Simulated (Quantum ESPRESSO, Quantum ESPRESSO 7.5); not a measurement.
**puckered SnSe, 1 layer: a series in biaxial strain**

Wanted: a table for puckered SnSe, 1 layer against biaxial strain, and what can be fitted to it.

Calculated with Quantum ESPRESSO 7.5; plane-wave DFT, PBE, GBRV ultrasoft pseudopotentials.

## Step 1: The starting structure

The cell holds 4 atoms: 2 Sn and 2 Se. Its edges and angles: a = 4.400 Å, b = 4.290 Å, c = 17.794 Å, α = 90.0°, β = 90.0°, γ = 90.0°. It derives from SnSe. Vacuum lies along c.

Set-up: Cell and atoms are first relaxed; each strained cell is then held and the atoms relax in it. A periodic run with 15 Å of vacuum in the starting cell gives the vacuum levels, and bands follow along a path.

Members -2, -1, 0, 1 and 2 took the same steps and show in the table alone.

## Step 2: Relaxing cell and ions of the reference

What the set-up leaves free in this member is relaxed.

The input, ref.relax.in:

```
&control
  prefix = 'ref.relax'
  outdir = './out'
  pseudo_dir = './pseudo'
  nstep = 80
  forc_conv_thr = 0.0004
  calculation = 'vc-relax'
  etot_conv_thr = 1e-06
/
&system
  ibrav = 0
  nat = 4
  ntyp = 2
  ecutwfc = 50
  ecutrho = 250
  occupations = 'smearing'
  smearing = 'fd'
  degauss = 0.004
/
&electrons
  conv_thr = 1e-09
  mixing_beta = 0.4
  electron_maxstep = 120
  mixing_mode = 'plain'
/
&ions
/
&cell
  cell_dofree = '2Dxy'
  press_conv_thr = 0.3
/
ATOMIC_SPECIES
  Sn  118.7100  sn_pbe_v1.4.uspp.F.UPF
  Se  78.9710  se_pbe_v1.uspp.F.UPF
CELL_PARAMETERS angstrom
  4.40000000000000 0.00000000000000 0.00000000000000
  0.00000000000000 4.29000000000000 0.00000000000000
  0.00000000000000 0.00000000000000 17.79360000000000
ATOMIC_POSITIONS crystal
  Sn  0.060000000000 0.000000000000 0.421499865120
  Se  0.440000000000 0.500000000000 0.427119863322
  Se  0.940000000000 0.000000000000 0.572880136678
  Sn  0.560000000000 0.500000000000 0.578500134880
K_POINTS automatic
  8 8 1 0 0 0
```

Command:

```console
OMP_NUM_THREADS=1 mpirun -n 4 pw.x -nk 4 -in ref.relax.in > ref.relax.out
```

The program printed:

```text
Program PWSCF v.7.5 starts
[citation notice left out]

     Parallel version (MPI & OpenMP), running on       4 processor cores
     Number of MPI processes:                 4
     Threads/MPI process:                     1

     MPI processes distributed on     1 nodes
[...]
Current dimensions of program PWSCF are:
     Max number of different atomic species (ntypx) = 10
     Max number of k-points (npk) =  40000
     Max angular momentum in pseudopotentials (lmaxx) =  4
     Message from routine setup:
     using ibrav=0 with symmetry is DISCOURAGED, use correct ibrav instead

     K-points division:     npool     =       4
     Subspace diagonalization in iterative solution of the eigenvalue problem:
     a serial algorithm will be used

     G-vector sticks info
     --------------------
     sticks:   dense  smooth     PW     G-vecs:    dense   smooth      PW
     Sum        1337    1073    311               151245   108151   16847

     Using Slab Decomposition

     bravais-lattice index     =            0
     lattice parameter (alat)  =       8.3148  a.u.
     unit-cell volume          =    2266.5766 (a.u.)^3
     number of atoms/cell      =            4
     number of atomic types    =            2
     number of electrons       =        40.00
     number of Kohn-Sham states=           24
     kinetic-energy cutoff     =      50.0000  Ry
     charge density cutoff     =     250.0000  Ry
     scf convergence threshold =      1.0E-09
     mixing beta               =       0.4000
     number of iterations used =            8  plain     mixing
     energy convergence thresh.=      1.0E-06
     force convergence thresh. =      4.0E-04
     press convergence thresh. =      3.0E-01
     Exchange-correlation= SLA  PW   PBE  PBE
                           (   1   4   3   4   0   0   0)
     nstep                     =           80

     celldm(1)=   8.314795  celldm(2)=   0.000000  celldm(3)=   0.000000
     celldm(4)=   0.000000  celldm(5)=   0.000000  celldm(6)=   0.000000

     crystal axes: (cart. coord. in units of alat)
               a(1) = (   1.000000   0.000000   0.000000 )
               a(2) = (   0.000000   0.975000   0.000000 )
               a(3) = (   0.000000   0.000000   4.044000 )

     reciprocal axes: (cart. coord. in units 2 pi/alat)
               b(1) = (  1.000000  0.000000  0.000000 )
               b(2) = (  0.000000  1.025641  0.000000 )
               b(3) = (  0.000000  0.000000  0.247280 )

     PseudoPot. # 1 for Sn read from file:
     ./pseudo/sn_pbe_v1.4.uspp.F.UPF
     Pseudo is Ultrasoft + core correction, Zval = 14.0
     Generated by new atomic code, or converted to UPF format
     Using radial grid of  891 points,  6 beta functions with:
                l(1) =   0
                l(2) =   0
                l(3) =   1
                l(4) =   1
                l(5) =   2
                l(6) =   2
     Q(r) pseudized with  8 coefficients,  rinner =    1.350   1.350   1.350
                                                       1.350   1.350

     PseudoPot. # 2 for Se read from file:
     ./pseudo/se_pbe_v1.uspp.F.UPF
     Pseudo is Ultrasoft + core correction, Zval =  6.0
     Generated by new atomic code, or converted to UPF format
     Using radial grid of  877 points,  6 beta functions with:
                l(1) =   0
                l(2) =   0
                l(3) =   1
                l(4) =   1
                l(5) =   2
                l(6) =   2
     Q(r) pseudized with  8 coefficients,  rinner =    1.300   1.300   1.300
                                                       1.300   1.300

     atomic species   valence    mass     pseudopotential
     Sn               14.00   118.71000     Sn( 1.00)
     Se                6.00    78.97100     Se( 1.00)

      4 Sym. Ops. (no inversion) found ( 2 have fractional translation)

   Cartesian axes

     site n.     atom                  positions (alat units)
         1        Sn     tau(   1) = (   0.0600000   0.0000000   1.7045455  )
         2        Se     tau(   2) = (   0.4400000   0.4875000   1.7272727  )
         3        Se     tau(   3) = (   0.9400000   0.0000000   2.3167273  )
         4        Sn     tau(   4) = (   0.5600000   0.4875000   2.3394545  )

     number of k points=    25  Fermi-Dirac smearing, width (Ry)=  0.0040
                       cart. coord. in units 2pi/alat
        k(    1) = (   0.0000000   0.0000000   0.0000000), wk =   0.0312500
        k(    2) = (   0.0000000   0.1282051   0.0000000), wk =   0.0625000
        k(    3) = (   0.0000000   0.2564103   0.0000000), wk =   0.0625000
        k(    4) = (   0.0000000   0.3846154   0.0000000), wk =   0.0625000
        k(    5) = (   0.0000000  -0.5128205   0.0000000), wk =   0.0312500
        k(    6) = (   0.1250000   0.0000000   0.0000000), wk =   0.0625000
        k(    7) = (   0.1250000   0.1282051   0.0000000), wk =   0.1250000
        k(    8) = (   0.1250000   0.2564103   0.0000000), wk =   0.1250000
        k(    9) = (   0.1250000   0.3846154   0.0000000), wk =   0.1250000
        k(   10) = (   0.1250000  -0.5128205   0.0000000), wk =   0.0625000
[...]
k(   25) = (  -0.5000000  -0.5128205   0.0000000), wk =   0.0312500

     Dense  grid:   151245 G-vectors     FFT dimensions: (  48,  48, 180)

     Smooth grid:   108151 G-vectors     FFT dimensions: (  40,  40, 160)

     Estimated max dynamical RAM per process >     272.07 MB

     Estimated total dynamical RAM >     977.52 MB

     Check: negative core charge=   -0.000001

     Initial potential from superposition of free atoms

     starting charge      37.9998, renormalised to      40.0000

     negative rho (up, down):  3.232E-04 0.000E+00
     Starting wfcs are   26 randomized atomic wfcs

     total cpu time spent up to now is        2.6 secs

     per-process dynamical memory:   140.4 Mb

     Self-consistent Calculation

     iteration #  1     ecut=    50.00 Ry     beta= 0.40
     Davidson diagonalization with overlap
     ethr =  1.00E-02,  avg # of iterations =  3.2

     negative rho (up, down):  1.112E-04 0.000E+00

     total cpu time spent up to now is        7.0 secs

     total energy              =    -405.58614030 Ry
     estimated scf accuracy    <       1.25754436 Ry

     iteration #  2     ecut=    50.00 Ry     beta= 0.40
[...]
negative rho (up, down):  2.086E-04 0.000E+00

[...]
total energy              =    -405.77183583 Ry
     estimated scf accuracy    <       0.10556456 Ry

     iteration #  3     ecut=    50.00 Ry     beta= 0.40
[...]
NEW-OLD atomic charge density approx. for the potential
     New effective cutoffs (rho, wfc):  249.72   49.98

     Check: negative core charge=   -0.000001

     negative rho (up, down):  4.539E-04 0.000E+00

     total cpu time spent up to now is      137.3 secs

     per-process dynamical memory:   150.7 Mb

     Self-consistent Calculation

     iteration #  1     ecut=    50.00 Ry     beta= 0.40
     Davidson diagonalization with overlap
     ethr =  1.00E-06,  avg # of iterations = 10.0

     negative rho (up, down):  4.520E-04 0.000E+00

     total cpu time spent up to now is      149.2 secs

     total energy              =    -405.80305793 Ry
     estimated scf accuracy    <       0.00009464 Ry

[...]
iteration #  7     ecut=    50.00 Ry     beta= 0.40
[...]
negative rho (up, down):  4.562E-04 0.000E+00

[...]
End of self-consistent calculation

[...]
the Fermi energy is    -0.0814 ev

!    total energy              =    -405.80308089 Ry
     estimated scf accuracy    <          2.1E-10 Ry
     smearing contrib. (-TS)   =      -0.00000007 Ry
     internal energy E=F+TS    =    -405.80308083 Ry

     The total energy is F=E-TS. E is the sum of the following terms:
     one-electron contribution =    -988.86852539 Ry
     hartree contribution      =     506.87716452 Ry
     xc contribution           =    -145.30580865 Ry
     ewald contribution        =     221.49408870 Ry

     convergence has been achieved in   7 iterations

     negative rho (up, down):  4.562E-04 0.000E+00

     Forces acting on atoms (cartesian axes, Ry/au):

     atom    1 type  1   force =    -0.01810465    0.00000000   -0.00367481
     atom    2 type  2   force =     0.01810465    0.00000000   -0.00040461
     atom    3 type  2   force =     0.01810465    0.00000000    0.00040461
     atom    4 type  1   force =    -0.01810465   -0.00000000    0.00367481

     Total force =     0.036585     Total SCF correction =     0.000063

     Computing stress (Cartesian axis) and pressure

     negative rho (up, down):  4.562E-04 0.000E+00
          total   stress  (Ry/bohr**3)                   (kbar)     P=        1.66
   0.00003578   0.00000000   0.00000000            5.26        0.00        0.00
   0.00000000   0.00001385   0.00000000            0.00        2.04        0.00
   0.00000000   0.00000000  -0.00001585            0.00        0.00       -2.33

     Energy error            =      3.0E-03 Ry
     Gradient error          =      1.8E-02 Ry/Bohr
     Cell gradient error     =      5.3E+00 kbar

     number of scf cycles    =   3
     number of bfgs steps    =   2

     enthalpy           old  =    -405.8000582183 Ry
     enthalpy           new  =    -405.8030808926 Ry

     CASE: enthalpy          _new < enthalpy          _old

     new trust radius        =       0.0500567577 bohr
     new conv_thr            =       0.0000000005 Ry

     new unit-cell volume =   2288.65220 a.u.^3 (   339.14327 Ang^3 )
     density =      1.93580 g/cm^3

CELL_PARAMETERS (angstrom)
   4.426687321   0.000000000   0.000000000
   0.000000000   4.305667893   0.000000000
   0.000000000   0.000000000  17.793600000

ATOMIC_POSITIONS (crystal)
Sn               0.0467075137        0.0000000000        0.4207496252
Se               0.4532924863        0.5000000000        0.4270382651
Se               0.9532924863        0.0000000000        0.5729617349
Sn               0.5467075137        0.5000000000        0.5792503748

[...]
NEW-OLD atomic charge density approx. for the potential
     New effective cutoffs (rho, wfc):  249.69   49.98

     Check: negative core charge=   -0.000001

     negative rho (up, down):  4.617E-04 0.000E+00

     total cpu time spent up to now is      198.4 secs

     per-process dynamical memory:   150.7 Mb

[...]
!    total energy              =    -405.80610092 Ry
[...]
Total force =     0.021958     Total SCF correction =     0.000053
[...]
number of bfgs steps    =   3
[...]
new trust radius        =       0.0698209898 bohr
[...]
!    total energy              =    -405.80795921 Ry
[...]
Total force =     0.007448     Total SCF correction =     0.000068
[...]
number of bfgs steps    =   4
[...]
new trust radius        =       0.0246887458 bohr
[...]
!    total energy              =    -405.80823587 Ry
[...]
Total force =     0.004825     Total SCF correction =     0.000007
[...]
number of bfgs steps    =   5
[...]
new trust radius        =       0.0271659283 bohr
[...]
!    total energy              =    -405.80852806 Ry
[...]
Total force =     0.003647     Total SCF correction =     0.000029
[...]
number of bfgs steps    =   6
[...]
new trust radius        =       0.0407245603 bohr
[...]
!    total energy              =    -405.81008118 Ry
[...]
Total force =     0.002348     Total SCF correction =     0.000004
[...]
number of bfgs steps    =  18
[...]
new trust radius        =       0.0221672257 bohr
[...]
Self-consistent Calculation

     iteration #  1     ecut=    50.00 Ry     beta= 0.40
     Davidson diagonalization with overlap
     ethr =  1.00E-06,  avg # of iterations =  8.2

     negative rho (up, down):  3.929E-04 0.000E+00

     total cpu time spent up to now is     1258.3 secs

     total energy              =    -405.81009142 Ry
     estimated scf accuracy    <       0.00006735 Ry

[...]
iteration # 10     ecut=    50.00 Ry     beta= 0.40
[...]
negative rho (up, down):  3.933E-04 0.000E+00

[...]
End of self-consistent calculation

          k = 0.0000 0.0000 0.0000 ( 13503 PWs)   bands (ev):

   -21.6372 -21.6312 -21.6304 -21.6282 -21.6206 -21.6038 -21.6020 -21.6010
   -21.5879 -21.5862 -13.7306 -12.6877  -6.5292  -5.6205  -3.7942  -3.4948
    -3.3967  -2.2923  -2.2195  -0.9933   1.1550   3.2282   3.3371   3.9735

          k = 0.0000 0.1292 0.0000 ( 13508 PWs)   bands (ev):

   -21.6351 -21.6300 -21.6294 -21.6291 -21.6221 -21.6041 -21.6020 -21.5999
   -21.5889 -21.5866 -13.6599 -12.6734  -6.7815  -5.8923  -3.8110  -3.3842
    -3.1773  -2.2163  -1.8489  -1.0373   1.1862   3.1333   3.4114   3.4530

          k = 0.0000 0.2585 0.0000 ( 13522 PWs)   bands (ev):

   -21.6315 -21.6313 -21.6284 -21.6265 -21.6228 -21.6050 -21.6016 -21.5974
   -21.5917 -21.5874 -13.4614 -12.6590  -7.2721  -6.5274  -3.6464  -3.0487
    -2.7242  -2.0006  -1.1949  -1.1160   1.3550   1.8544   2.3678   3.0730

          k = 0.0000 0.3877 0.0000 ( 13578 PWs)   bands (ev):

   -21.6340 -21.6319 -21.6278 -21.6248 -21.6170 -21.6074 -21.6001 -21.5948
   -21.5943 -21.5889 -13.1810 -12.7162  -7.6101  -7.1745  -3.2619  -2.5615
    -2.4429  -1.8414  -1.2151  -0.3541   0.7262   1.5880   1.7504   2.0203

          k = 0.0000-0.5170 0.0000 ( 13582 PWs)   bands (ev):

   -21.6342 -21.6342 -21.6254 -21.6254 -21.6112 -21.6112 -21.5976 -21.5976
   -21.5913 -21.5913 -12.9011 -12.9011  -7.5816  -7.5816  -2.7773  -2.7773
    -2.0399  -2.0399  -0.6243  -0.6243   0.9474   0.9474   1.5673   1.5673

          k = 0.1274 0.0000 0.0000 ( 13525 PWs)   bands (ev):

   -21.6364 -21.6295 -21.6291 -21.6288 -21.6222 -21.6039 -21.6011 -21.6011
   -21.5882 -21.5873 -13.6627 -12.6774  -6.7968  -5.9072  -3.8147  -3.2817
    -3.2331  -2.1357  -1.8888  -1.0442   1.1823   3.1324   3.4190   3.4813

[...]
-21.6407 -21.6402 -21.6221 -21.6201 -21.6120 -21.6071 -2
[key lines of the parts left out:]
total energy              =    -405.81011188 Ry
the Fermi energy is     0.2299 ev
convergence has been achieved in  10 iterations
```

It took 28 min on 4 MPI ranks of Arm Neoverse V1, shared host; peak memory 1.1 GiB.

The steps of the relaxation (22 of 25):

```
step  energy less that of the first step (eV)  largest force (eV/Å)  volume (Å³)
   1                                   0.0000                0.7774       335.87
   2                                  -0.0487                0.6253       336.92
   3                                  -0.0898                0.4750       337.91
   4                                  -0.1309                0.2829       339.14
   6                                  -0.1600                0.0780       340.17
   7                                  -0.1640                0.0657       339.32
   8                                  -0.1698                0.0489       337.11
   9                                  -0.1756                0.0863       333.53
  10                                  -0.1784                0.1023       330.62
  11                                  -0.1800                0.0933       329.21
  12                                  -0.1818                0.0598       328.30
  14                                  -0.1825                0.0246       328.77
  15                                  -0.1829                0.0413       328.78
  16                                  -0.1832                0.0533       328.49
  17                                  -0.1837                0.0598       327.95
  18                                  -0.1843                0.0546       327.36
  19                                  -0.1851                0.0333       326.91
  20                                  -0.1855                0.0160       327.02
  22                                  -0.1858                0.0088       327.73
  23                                  -0.1859                0.0068       327.81
  24                                  -0.1859                0.0049       327.74
  25                                  -0.1675                0.0048       327.74
```

```
cell as run  before  after  change
      a (Å)   4.400  4.320  -1.8 %
      b (Å)   4.290  4.263  -0.6 %
```

The atoms that moved most (Å, along periodic axes as changes of fractional coordinates times the final cell, across vacuum about the mean position):

```
atom      dx     dy      dz  length
 Se2   0.187  0.000  -0.056   0.195
 Se3   0.187  0.000   0.056   0.195
 Sn1  -0.187  0.000   0.025   0.189
 Sn4  -0.187  0.000  -0.025   0.189
```

 The last row is no step: it is a fresh SCF in the final cell with a new plane-wave basis, +18 meV from the row before, a sign that the cell is biased by the basis (Pulay stress).

This step gave:

```
free energy  : -5521.3098 eV
Fermi energy : 0.2123 eV
```

(Part 1 of 7 ends here.)

[Logs are printed without paths, hosts, clocks, repeated set-up lines and the standing remarks that a program may print on its own settings, such as how far it seeks lower states.]

[Hosts, paths, dates, database ids (printed as entryN), source tags and the programs' standing remarks are cut or masked in the printed files.]

[Maps of the electrostatic potential energy from the unnamed code leave out the sawtooth potential of an applied field or a dipole correction, so their vacuum need not be flat; planar profiles and work functions include it.]
